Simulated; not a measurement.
The calculation used an electronic-structure code, DFT PBE, scalar-relativistic, plane waves, PAW. Settings of the last relaxation (10-atom cell): 420 eV, 6×6×4 k points, Gaussian smearing of 0.10 eV, no spin polarisation.

The zero of energy is the elements' standard structures at the same level; no fitted shifts are applied.

Problem. Give a relaxed trial structure of a tetragonal metal made of Bi and Se, with a formation energy near −0.08 eV/atom and a density near 6.13 g/cm³, in a cell of 10 atoms. Its symmetry should be P4/mcc (No. 124).

Solution. BiSe4, space group P4/mcc (No. 124). Bi has 8 Se at 3.10 Å; Se is surrounded by 1 Se at 2.37 Å and 2 Bi at 3.10 Å.

```
Bi Se
1.0
     6.02969    0.00000    0.00000
     0.00000    6.02969    0.00000
     0.00000    0.00000    7.82034
Bi Se
2 8
Direct
  0.00000 0.00000 0.75000
  0.00000 0.00000 0.25000
  0.14717 0.63026 0.50000
  0.63026 0.85283 0.50000
  0.14717 0.36974 0.00000
  0.63026 0.14717 0.00000
  0.85283 0.36974 0.50000
  0.36974 0.85283 0.00000
  0.85283 0.63026 0.00000
  0.36974 0.14717 0.50000
```

The volume per atom is 28.43 Å³, the density is 6.13 g/cm³ and the formation energy is −0.08 eV/atom. The gap on the 6×6×4 mesh of the 10-atom cell is 0 eV (a metal).

It was reached by relaxing an invented guess, and it needn't be the stable form of this composition. Other answers may fit too; this one was computed.

These runs have no spin–orbit coupling, which can matter for Bi. The reference form of Se is held partly by dispersion forces, which this level lacks. A structure relaxed within its symmetry needn't be a true minimum.

Time and hardware: of two of the runs behind this (PBE cell relaxation; inputs of 10 atoms), the shorter took 3.3 min of wall time and the longer 6.8 min, on one thread of Intel Xeon at 2.5 GHz (Skylake/Cascade Lake). Launch command: `dft run input.yaml --threads 1 --pin off --max-ram 2560MiB --backend cpu --events-out ev --progress --plain --runs-dir out`. The hosts were shared with other jobs. The program was a development build.
